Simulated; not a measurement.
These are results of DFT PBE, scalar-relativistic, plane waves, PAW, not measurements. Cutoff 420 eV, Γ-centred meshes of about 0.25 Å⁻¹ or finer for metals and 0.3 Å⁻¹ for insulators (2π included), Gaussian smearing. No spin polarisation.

This relaxed PtICl cell comes from a structure search over trial cells.

```xyz
6
Lattice="3.6750 0.0000 0.0000 0.0000 9.2764 0.0000 0.0000 0.0000 7.5988" Properties=species:S:1:pos:R:3 pbc="T T T"
Pt    0.0000    0.0000    2.8887
Pt    1.8375    4.6382    4.7101
I     1.8375    0.0000    4.6692
I     0.0000    4.6382    2.9296
Cl    1.8375    0.0000    1.3462
Cl    0.0000    4.6382    6.2526
```

Wave vectors count in units of this cell's reciprocal vectors.

Question: Is it a true minimum?

Answer: No. The phonons on a 2×1×1 q mesh of the computed 6-atom cell go imaginary, to 29i cm⁻¹ at q = (-0.50, 0.00, 0.00). A kick in a repeat of the cell lowered it by 22 meV/atom on a coarse mesh, into P1, which no converged run confirmed. Around Pt lie 2 Cl at 2.40 Å and 2 I at 2.56 Å; I has 2 Pt at 2.56 Å; Cl has 2 Pt at 2.40 Å.

No dispersion correction is applied, so the spacing and binding between layers, chains or molecules are poorly described. These runs have no spin–orbit coupling, which can matter for I and Pt.

Wall time of the runs, where recorded: PBE cell relaxation (6 atoms), 66 s on one thread; PBE phonon run, 13 min on 3 threads. They ran on Intel Xeon at 2.7 GHz. The times give a sense of scale, and aren't a controlled comparison. The hosts were shared, and the program was a development build.
